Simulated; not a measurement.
## Y started on a B site in zincblende BN, 64 atoms, charge 0

All numbers come from an electronic-structure code (PAW, plane waves, no spin–orbit coupling) at the single k point (¼, ¼, ¼) without its symmetry partners. The atoms were relaxed with PBEsol in a fixed cell; other functionals are single points on those atoms unless said otherwise. The valence top and gap of the host come from its small cell on a dense mesh, with the band extrema sought between the mesh points, lined up by the mean potential, PBEsol gap 4.30 eV, HSE06 gap 5.80 eV.

Cell: a = 7.212 Å, b = 7.212 Å, c = 7.212 Å, α = 90.00°, β = 90.00°, γ = 90.00°.

Nearest atoms after relaxation, from the placed atom (for vacancies from the middle of the vacant sites): N at 1.95 Å, N at 1.95 Å, N at 1.95 Å, N at 1.99 Å, B at 2.58 Å, B at 2.58 Å, B at 2.58 Å, B at 2.63 Å.

Chemical potentials μ are those of reference phases of the elements at zero temperature by the same functional (the usual solids, diamond for C, grey Sn, and the molecules H2, N2, O2, F2, Cl2, Br2 and S8).

```
functional  E(defect) − E(host) − Σ nμ + q·E_VBM (eV)  monopole (eV)  alignment (eV)  formation energy at E_F = VBM (eV)  moment (μB)              wall time, shared host
    PBEsol                                      10.04           0.00            0.00                               10.04  0 (no spin)  5.9 s on NVIDIA GB300 (relaxation)
     HSE06                                      10.42           0.00            0.00                               10.42  0 (no spin)               8.7 s on NVIDIA GB300
```

HSE06 one-electron levels near the gap (the ten most localised at most), from the host's valence top:

```csv
level (eV),spin,filling,atoms sharing it,element of the atom with most weight
0.36,both,2.00,5.9,N
0.51,both,2.00,9.8,N
0.51,both,2.00,9.8,N
```

All elements are taken at their own reference at once; growth conditions shift these energies, within the limits that competing phases set.

One k point and a cell of this size can leave errors of several tenths of an eV in such numbers.
